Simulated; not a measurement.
What DFT gives for In2W

```xyz
12
Lattice="5.9244 0.0000 0.0000 0.0000 3.2970 0.0000 0.0000 0.0000 13.2691" Properties=species:S:1:pos:R:3 pbc="T T T"
W     3.2075    0.0000   13.0714
W     2.7169    1.6485    6.4368
W     5.3349    1.6485    0.0000
W     0.5895    0.0000    6.6345
In    1.7424    1.6485    1.2805
In    4.1820    0.0000    7.9150
In    2.1085    0.0000    4.5765
In    3.8159    1.6485   11.2111
In    5.0458    1.6485    5.1657
In    0.8786    0.0000   11.8002
In    4.7407    0.0000    1.8577
In    1.1837    1.6485    8.4922
```

Level: r2SCAN, no spin polarisation; 500 eV; 6×10×3 Γ-centred mesh; fermi-dirac occupations (width 0.1 eV); the program, fixed geometry.

**Question.** What do density and ELF say about some of the short contacts?

**Answer.** W–In at 2.55 Å: least valence density 0.47 e/Å³ and ELF 0.30 there. W–W at 2.70 Å: least valence density 0.52 e/Å³ and ELF 0.50 there. Both are smooth PAW fields, read partly inside the augmentation spheres.

**Question.** Is the cell too large or too small?

**Answer.** The pressure is 20.6 GPa (compression positive), so with the atoms held at these fractions the cell would first expand; the forces are large, so a full relaxation may end otherwise. The principal stresses 14.9, 15.2, 31.6 GPa differ, so its shape would change too.

**Question.** Give the Bader charges.

**Answer.** Bader charges in e: In +0.06, W -0.12. In the mean In gives up most and W takes most.

**Question.** Metal or insulator?

**Answer.** It is a metal, with about 8.5 states/eV a cell as the mean within 0.25 eV of the Fermi level, mostly W d (53 %) and In p (35 %).

**Question.** Which atom feels the largest force, and which way?

**Answer.** The largest is on In7 (and as large on other atoms): 6.01 eV/Å, components (0.50, 0.00, -5.99). It makes 148° with the line to a nearest neighbour, W4 at 2.56 Å, pointing away from it.

Origin: a known structure type with other elements, at an estimated volume, so it need not be a known compound. Caveats: atoms or cell far from equilibrium.

The run behind this (12 atoms in its input) took 11 min on one thread (processor not recorded). The program was a development build.
